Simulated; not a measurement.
# Trial structures of SnAs2: starts and ends

All numbers below come from DFT PBE, scalar-relativistic, plane waves, PAW. All cells share a 420 eV cutoff and Γ-centred k meshes spaced at most about 0.3 Å⁻¹ (about 0.25 or finer for metals, 2π included). No spin polarisation in the final relaxations.

Each guess was relaxed in cell and atoms at zero pressure, within the symmetry of its start. Temperature and zero-point effects are left out. Coordination counts As atoms around Sn (those within 1.25 times the shortest such distance or 1.15 times the sum of covalent radii; a plus sign parts nearer from farther groups; the shortest distance is added where it is long for a bond).

| guess | made from | start group | V start (Å³/atom) | end group | V end (Å³/atom) | coordination at the end | gap on mesh (eV) | E over the lowest end (meV/atom) |
| --- | --- | --- | --- | --- | --- | --- | --- | --- |
| 1 | NbS2 type | P-6m2 | 33.7 | P-6m2 | 37.8 | Sn 6 from 3.2 Å | 0 | 340 |
| 2 | random cell | P6mm | 30.3 | P6/mmm | 23.2 | Sn 12 from 3.3 Å | 0 | 102 |
| 3 | Mg2Ge type | Fm-3m | 30.8 | ? | ? | ? | ? | ? |
| 4 | random cell | R-3m | 26.1 | R-3m | 22.7 | Sn 8 | 0 | 0 |
| 5 | random cell | F-43m | 27.5 | F-43m | 25.5 | Sn 4+6 | 0 | 189 |
| 6 | Hg2Rh type | P4/mmm | 23.2 | P4/mmm | 25.0 | Sn 8 from 3.1 Å | 0 | 9 |

Guess 3 as it starts:

```
CELL_PARAMETERS angstrom
0.00000 3.58681 3.58681
3.58681 0.00000 3.58681
3.58681 3.58681 0.00000
ATOMIC_POSITIONS crystal
Sn 0.00000 0.00000 0.00000
As 0.25000 0.25000 0.25000
As 0.75000 0.75000 0.75000
```

Problem. Predict the end of this guess and its energy over the lowest end.

Solution. It ends in the fluorite type, space group Fm-3m (No. 225), with a = 6.746 Å, 25.6 Å³/atom and no gap; its coordination is Sn 8. It lies 240 meV/atom over the lowest end, above guess 5 and below guess 1. Counting As atoms around Sn, this end and the lowest (guess 4) both have Sn 8.

```yaml
crystal:
  lattice:
    - [0.00000, 3.37324, 3.37324]
    - [3.37324, 0.00000, 3.37324]
    - [3.37324, 3.37324, 0.00000]
  atoms:
    - { symbol: Sn, position: [0.00000, 0.00000, 0.00000] }
    - { symbol: As, position: [0.25000, 0.25000, 0.25000] }
    - { symbol: As, position: [0.75000, 0.75000, 0.75000] }
```

The zero of energy is the elements' standard structures at the same level; no fitted shifts are applied. The references include grey tin.

Problem. Is the lowest end bound against the elements?

Solution. No: its formation energy is +0.17 eV/atom. It can't be a ground state, since the elements alone are lower.

The k mesh leaves some 4 meV/atom of noise in the energy of each metallic cell. Weakly bound directions are ill-defined at this level, which has no dispersion term (P-6m2), and this can change margins and order among such cells. The reference form of As is held partly by dispersion forces, which this level lacks. Cells relaxed within their symmetry can be saddle points. A lower structure may well exist outside this small set. Some types were kept out of the candidates beforehand, so the set may lack a known form.

Cost: 6 of the runs behind this (PBE cell relaxation; inputs of 3 atoms) needed 40 s to 2.3 min of wall time each (median 73 s), on one thread of Arm Neoverse V1. Launch command: `dft run input.yaml --threads 1 --pin off --max-ram 2560MiB --backend cpu --events-out ev --progress --plain --runs-dir out`. The hosts were shared with other jobs. The program was a development build.
